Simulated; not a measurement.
Computed with DFT PBE, scalar-relativistic, plane waves, PAW. All cells share a 420 eV cutoff and Γ-centred k meshes spaced about 0.3 Å⁻¹ or finer (0.25 for metals, 2π included). No spin polarisation.

Temperature and zero-point effects are left out.

Two forms of Ta2Nb3B were relaxed alike.

1.

```xyz
6
Lattice="3.2428 0.0000 0.0000 0.0000 3.2428 0.0000 0.0000 0.0000 9.1844" Properties=species:S:1:pos:R:3 pbc="T T T"
Ta    0.0000    0.0000    0.2872
Ta    1.6214    1.6214    4.4555
Nb    0.0000    0.0000    6.1383
Nb    0.0000    0.0000    2.7883
Nb    1.6214    1.6214    7.8179
B     1.6214    1.6214    1.4738
```

2.

```xyz
6
Lattice="-1.6365 1.6365 9.3710 1.6365 -1.6365 9.3710 1.6365 1.6365 -9.3710" Properties=species:S:1:pos:R:3 pbc="T T T"
Ta    0.0000    0.0000   14.8721
Ta    0.0000    0.0000    3.8700
Nb    0.0000    0.0000   11.5791
Nb    0.0000    0.0000    7.1630
Nb    0.0000    0.0000    0.0000
B     0.0000    0.0000    9.3710
```

Question: Which would you expect to be lower, and how large is the difference?

Answer: Cell 2 is lower, by 81 meV/atom. Cell 1 has space group P4mm (No. 99), 16.1 Å³/atom and no gap on its mesh; cell 2 has space group I4/mmm (No. 139), 16.7 Å³/atom and no gap. Counting Nb or Ta atoms around B (for each partner element, those within 1.25 times its shortest distance or 1.15 times the sum of covalent radii, where it is the nearest in units of that sum or under 1.3), cell 1 has B 10 and cell 2 has B 6. The lower one is the more open, so pressure narrows the difference. Both come from trial cells of a structure search.

Spin–orbit coupling, which can matter for Ta, is left out. Trial moments fell under 0.15 μB along the way in P4mm and I4/mmm; another start might hold them. With atoms moved at random, cell 1 and cell 2 came back.

Wall-clock times, where recorded: PBE single point (2 runs, 6 atoms), 12 to 23 s each on one thread; PBE cell relaxation (2 runs, 6 atoms), 89 s to 2.4 min each on one thread; PBE phonon run, 15 min on 3 threads. They ran on Intel Xeon 6975P-C (Granite Rapids). Launch command of the longest: `dft run input.yaml --threads 3 --pin off --max-ram 7680MiB --backend cpu --events-out ev --progress --plain --runs-dir out`. The times give a sense of scale, and aren't a controlled comparison. The hosts were shared, so the times are rough. The program was a development build.
